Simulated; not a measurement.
Level of theory: DFT PBE, scalar-relativistic, plane waves, PAW. Each cell gets a short relaxation within its symmetry: 420 eV, a coarse mesh through Γ, smearing of 0.2 eV, at most 16 steps to 0.08 eV/Å and 0.8 GPa. No spin polarisation. Energies are free energies per atom, good to about 0.1 eV/atom between metallic cells, end volumes are rough, and groups of ends are read at 0.1 Å.

Two unrelaxed guesses for Zr4Ge3Ir:

A.

```
Zr Ge Ir
1.0
     6.08894    0.00000    0.00000
    -3.04447    5.27318    0.00000
     0.00000    0.00000    4.18464
Zr Ge Ir
4 3 1
Cartesian
  3.0445 0.0000 2.0923
  -1.5222 2.6366 2.0923
  1.5222 2.6366 2.0923
  0.0000 0.0000 2.0923
  3.0445 0.0000 0.0000
  -1.5222 2.6366 0.0000
  1.5222 2.6366 0.0000
  0.0000 0.0000 0.0000
```

B.

```
Zr Ge Ir
1.0
     6.05774    0.00000    0.00000
     0.00000    6.05774    0.00000
     0.00000    0.00000    4.27368
Zr Ge Ir
4 3 1
Direct
  0.25202 0.00000 0.50000
  0.74798 0.00000 0.50000
  0.00000 0.25202 0.50000
  0.00000 0.74798 0.50000
  0.00000 0.50000 0.00000
  0.50000 0.00000 0.00000
  0.50000 0.50000 0.00000
  0.00000 0.00000 0.00000
```

Task: Compare their energies before and after the relaxation.

Result: As given, B is lower by 1.17 eV/atom. Relaxed, A is lower by 0.33 eV/atom, so the order turns round. A goes from P6/mmm at 16.8 Å³/atom to P6/mmm at 21.5 Å³/atom and gains 2.47 eV/atom. B goes from P4/mmm at 19.6 Å³/atom to P4/mmm at 24.7 Å³/atom and gains 0.97 eV/atom. The closest pair in A goes from Zr–Ge and Zr–Ir at 2.09 Å to Zr–Ge and Zr–Ir at 2.72 Å. The closest pair in B goes from Zr–Zr at 2.16 Å to Zr–Zr at 2.58 Å. At the end: counting Ge atoms around Ir and Zr (those within 1.25 times the shortest such distance or 1.15 times the sum of covalent radii, 1.27 where that leaves under three; the shortest distance is added where it exceeds 1.18 times the sum of covalent radii; a slash parts the counts of unlike sites), A has Zr 2/12 from 4.1 Å, Ir 6 and B has Zr 2, Ir 4 from 3.2 Å. The lowest end among all the guesses of this search lies 1.12 eV/atom under the better of the two.

These runs have no spin–orbit coupling, which can matter for Ir.

Of two of the runs behind this (PBE cell relaxation; inputs of 8 atoms), the shorter took 16 s of wall time and the longer 22 s, on one thread of AMD EPYC 9R45 (Zen 5). Launch command: `dft run input.yaml --threads 1 --pin off --max-ram 2560MiB --backend cpu --events-out ev --progress --plain --runs-dir out`. The hosts were shared, so the times are rough. The program was a development build.
